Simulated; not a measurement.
# O (bcc type): a single-point run

Wanted: a converged single-point run for O (bcc type), and a check of what comes out.

Method: DFT, LDA, PAW with the program's default frozen-core files, scalar-relativistic.

### 1 The system as given

It takes space group Im-3m (No. 229, cubic). Conventional cell: a = 4.440 Å, b = 4.440 Å, c = 4.440 Å, α = 90.00°, β = 90.00°, γ = 90.00°. O (site symmetry m-3m) has 8 O at 3.85 Å as nearest neighbours.

Coordinates:

```cif
data_structure
_symmetry_space_group_name_H-M 'P 1'
_symmetry_Int_Tables_number 1
_cell_length_a 3.8456
_cell_length_b 3.8456
_cell_length_c 3.8456
_cell_angle_alpha 109.471
_cell_angle_beta 109.471
_cell_angle_gamma 109.471
_cell_volume 43.78
loop_
_atom_site_label
_atom_site_type_symbol
_atom_site_fract_x
_atom_site_fract_y
_atom_site_fract_z
_atom_site_occupancy
O1 O 0.00000 0.00000 0.00000 1
```

### 2 The run

The input, input.yaml:

```yaml
crystal:
  lattice:
    - [-2.22024951, 2.22024951, 2.22024951]
    - [2.22024951, -2.22024951, 2.22024951]
    - [2.22024951, 2.22024951, -2.22024951]
  atoms:
    - { symbol: O, position: [0.0, 0.0, 0.0] }
kpoints:
  mp_grid: { grid: [21, 21, 21] }
scf:
  occupations: { method: fermi_dirac, width: 0.1 }
  max_iter: 60
hamiltonian:
  xc: lda
  pseudopotentials: { kind: paw }
output:
  forces: true
  stress: true
  eigenvalues: true
  populations: true
```

The run is started by

```sh
$ dft run input.yaml --threads 1 --pin off --max-ram 2048MiB --backend cpu --events-out ev --progress --plain --runs-dir out
```

Q: Will this input give a usable result? If not, why, and what should change?

This run ends as converged. Convergence says nothing about whether the input makes sense.

The structure is inflated by the factor 1.89 between bohr and ångström. The shortest distance in the input is 3.85 Å.

Fix: convert the lengths to the unit that the input reads.

Timing: of two timed runs behind this, the shorter took 1.8 s of wall time and the longer 6 s, on one thread of Arm Neoverse V1. The hosts were shared, so the times are rough. The program was a development build.
